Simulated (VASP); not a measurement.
# InCl₃: screened Coulomb integrals of an active space by constrained RPA

InCl₃, molecule in box, 4 atoms in the cell. PBE, constrained RPA for the effective Coulomb interaction; PAW potentials Cl_GW, In_d_GW (PBE set).

Room added around the molecule (Å): 8; Target states: HOMO-2 to LUMO+1; Empty bands asked for: 397; Cutoff of the response function (eV): 80.

## Input

INCAR.step1:
```
SYSTEM = InCl3
  ALGO = Normal
  EDIFF = 1E-7
  ENCUT = 350
  GGA = PE
  ISMEAR = -1
  LASPH = .True.
  LCHARG = .False.
  LWAVE = .True.
  NELM = 150
  PREC = Accurate
  SIGMA = 0.02
```

INCAR.step2, as INCAR.step1 but for:
```
- NELM = 150
+ LOPTICS = .True.
+ NBANDS = 414
+ NELM = 40
+ NELMIN = 12
```

INCAR.step3:
```
ALGO = CRPA
ENCUT = 350
ENCUTGW = 80
GGA = PE
ISMEAR = -1
LASPH = T
LCHARG = F
LOCALIZED_BASIS = BLOCH
LWAVE = F
NBANDS = 416
NCRPA_BANDS = 15 16 17 18 19
NTARGET_STATES = 15 16 17 18 19
PREC = Accurate
PRECFOCK = Fast
SIGMA = 0.02
```

KPOINTS:
```
k-points
0
Gamma
  1 1 1
```

POSCAR:
```
InCl3
1.0
    9.7900000000      0.0000000000      0.0000000000
    0.0000000000     11.4000000000      0.0000000000
    0.0000000000      0.0000000000     11.8300000000
Cl In
3 1
Direct
    0.4668181800      0.5706096500      0.6617413400
    0.5913125600      0.3507236900      0.4226120100
    0.4086874400      0.6492763100      0.3382586600
    0.4890143000      0.5235657900      0.4741758200
```

Commands (each step's output is kept before the next begins):
```
cat potpaw_PBE.64/Cl_GW/POTCAR potpaw_PBE.64/In_d_GW/POTCAR > POTCAR
cp INCAR.step1 INCAR
mpirun -np 4 vasp_std > vasp.out
cp INCAR.step2 INCAR
mpirun -np 4 vasp_std > vasp.out
cp INCAR.step3 INCAR
mpirun -np 4 vasp_std > vasp.out
```

## Result

- Screened Coulomb integral, mean over all pairs of target states (eV): 5.59
- Bare Coulomb integral, mean over all pairs (eV): 6.71

Target levels:

| Band | Energy (eV) | Occupation |
|---|---|---|
| 15 | -7.53 | 1.00 |
| 16 | -7.52 | 1.00 |
| 17 | -7.42 | 1.00 |
| 18 | -3.18 | 0.00 |
| 19 | -1.95 | 0.00 |

Screened density-density integrals (eV):

| Band | 15 | 16 | 17 | 18 | 19 |
|---|---|---|---|---|---|
| 15 | 6.46 | 5.33 | 5.89 | 5.43 | 5.14 |
| 16 | 5.33 | 6.38 | 5.97 | 5.43 | 5.14 |
| 17 | 5.89 | 5.97 | 6.02 | 5.38 | 5.12 |
| 18 | 5.43 | 5.43 | 5.38 | 5.77 | 5.66 |
| 19 | 5.14 | 5.14 | 5.12 | 5.66 | 6.13 |

Screened exchange integrals (eV):

| Band | 15 | 16 | 17 | 18 | 19 |
|---|---|---|---|---|---|
| 15 | 6.46 | 0.49 | 1.40 | 0.20 | 0.04 |
| 16 | 0.49 | 6.38 | 1.48 | 0.20 | 0.04 |
| 17 | 1.40 | 1.48 | 6.02 | 0.12 | 0.04 |
| 18 | 0.20 | 0.20 | 0.12 | 5.77 | 0.55 |
| 19 | 0.04 | 0.04 | 0.04 | 0.55 | 6.13 |

Bare density-density integrals (eV):

| Band | 15 | 16 | 17 | 18 | 19 |
|---|---|---|---|---|---|
| 15 | 8.37 | 6.25 | 7.29 | 6.46 | 5.81 |
| 16 | 6.25 | 8.22 | 7.44 | 6.46 | 5.80 |
| 17 | 7.29 | 7.44 | 7.50 | 6.39 | 5.74 |
| 18 | 6.46 | 6.46 | 6.39 | 7.07 | 6.87 |
| 19 | 5.81 | 5.80 | 5.74 | 6.87 | 7.55 |

Limits: bands 15 and 16 have equal energies, and equal levels are mixed arbitrarily, so single integrals with them aren't fixed; another level lies only 0.06 eV from the targets, so small changes of the settings can swap it in.

VASP 6.6.1 took 172 s on 4 cores (Intel Xeon Platinum 8259CL @ 2.50GHz (Skylake/Cascade Lake)), a shared host.
